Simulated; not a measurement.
Ionic part of the dielectric constant of CdO2, mode by mode

The calculation used an electronic-structure code, DFT PBE, scalar-relativistic, plane waves, PAW. Settings: 420 eV plane-wave cutoff, Γ-centred 6×6×6 mesh, fixed occupations. No spin polarisation. Phonons by linear response, acoustic sum rule imposed.

Space group Pa-3 (No. 205), cubic, a = 5.389 Å. Cd is surrounded by 6 O at 2.34 Å; O is surrounded by 1 O at 1.50 Å and 3 Cd at 2.34 Å.

The cell was found from a proposed guess, not taken from experiment.

The primitive cell has V = 156.53 Å³ and ε∞,yy = 4.492. Each polar mode adds Δε = (4.92064×10⁷/V)·S/ν² along y, with S its oscillator strength in e²/amu, ν in cm⁻¹ and V in Å³.

Q: From these modes, find each Δε and ε0,yy.
| ν (cm⁻¹) | S_yy (e²/amu) |
| --- | --- |
| 82.35 | 0.00581 |
| 132.25 | 0.01223 |
| 211.09 | 0.5856 |
| 277.87 | 0.3228 |
| 331.12 | 0.04931 |

A:
```json
{"ν (cm⁻¹)": "82.35", "Δε": "0.27"}
{"ν (cm⁻¹)": "132.25", "Δε": "0.22"}
{"ν (cm⁻¹)": "211.09", "Δε": "4.13"}
{"ν (cm⁻¹)": "277.87", "Δε": "1.31"}
{"ν (cm⁻¹)": "331.12", "Δε": "0.14"}
```

The sum is 6.07, so ε0,yy = 10.56; the run's tensor has 10.57.

Q: Where do the longitudinal modes lie for a wave vector along y?

A: At 83.32, 133.36, 247.45, 321.79, 366.68 cm⁻¹. The Lyddane–Sachs–Teller product Π(ν_LO/ν_TO)² = 2.35 agrees with ε0/ε∞ = 2.35.

Cost: the PBE phonon run behind this took 1.8 min of wall time on 3 threads of AMD EPYC 9R45 (Zen 5), with a peak memory of 4.7 GiB. Command: `dft run input.yaml --threads 3 --pin off --max-ram 7680MiB --backend cpu --events-out ev --progress --plain --runs-dir out`. The host was shared with other jobs. The program was a development build.
